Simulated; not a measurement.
**Pressure against volume: RbAu**

```
Au Rb
1.0
     2.45404   -1.41684    4.03878
     0.00000    2.83368    4.03878
    -2.45404   -1.41684    4.03878
Au Rb
1 1
Direct
  0.00000 0.00000 0.00000
  0.50000 0.50000 0.50000
```

The cell was built from the L11 type and relaxed in the same program, and has space group R-3m; it needn't be a known or the stable phase.

Spin–orbit coupling is left out, though it moves levels of the heavy atoms by tenths of an eV or more.

Methods: DFT, r2SCAN, all-electron LAPW, scalar-relativistic; DFT, r2SCAN, PAW with the program's default frozen-core files, scalar-relativistic.

For LAPW: a Γ-centred 12×12×12 k mesh, Fermi–Dirac smearing of 0.05 eV, basis error target 1 meV/atom, no spin polarisation. PAW takes a cutoff of 500 eV at this cell (files made with PBE, cores remade for this functional). The runs share mesh, smearing and spin set-up. Plane-wave (PAW) pressures include the program's estimate of the Pulay term.

The cell above is scaled evenly, with fractional coordinates and shape held.

```csv
V/V(cell),V (Å³/atom),"P, LAPW (GPa)","P, PAW (GPa)","gap on the k mesh, LAPW (eV)","free energy over the lowest listed, PAW (meV/atom)"
0.9405,39.622,0.81,0.81,2.38,5.9
0.9800,41.286,0.23,0.24,2.45,0.6
1.0000,42.128,-0.01,-0.01,2.48,0.0
1.0200,42.971,?,?,?,?
1.0600,44.656,-0.59,-0.59,2.56,5.0
```

(1) Fill in the row V/V(cell) = 1.0200.

(2) What do Birch–Murnaghan fits to the pressures give?

Results:

(1) P, LAPW (GPa) = -0.22, P, PAW (GPa) = -0.22, gap on the k mesh, LAPW (eV) = 2.51, free energy over the lowest listed, PAW (meV/atom) = 0.6.

(2) LAPW: V0 = 42.10 Å³/atom, B0 = 12 GPa, B0′ = 4.8; PAW: V0 = 42.11 Å³/atom, B0 = 12 GPa, B0′ = 4.8.

Run times: 10 timed runs behind this (inputs of 2 atoms) needed 66 s to 2.5 min of wall time each (median 1.7 min), on one thread of Intel Xeon at 2.5 GHz (Skylake/Cascade Lake). Launch command: `dft run input.yaml --threads 1 --pin off --max-ram 2048MiB --backend cpu --events-out ev --progress --plain --runs-dir out`. The hosts were shared, so the times are rough. The program was a development build.
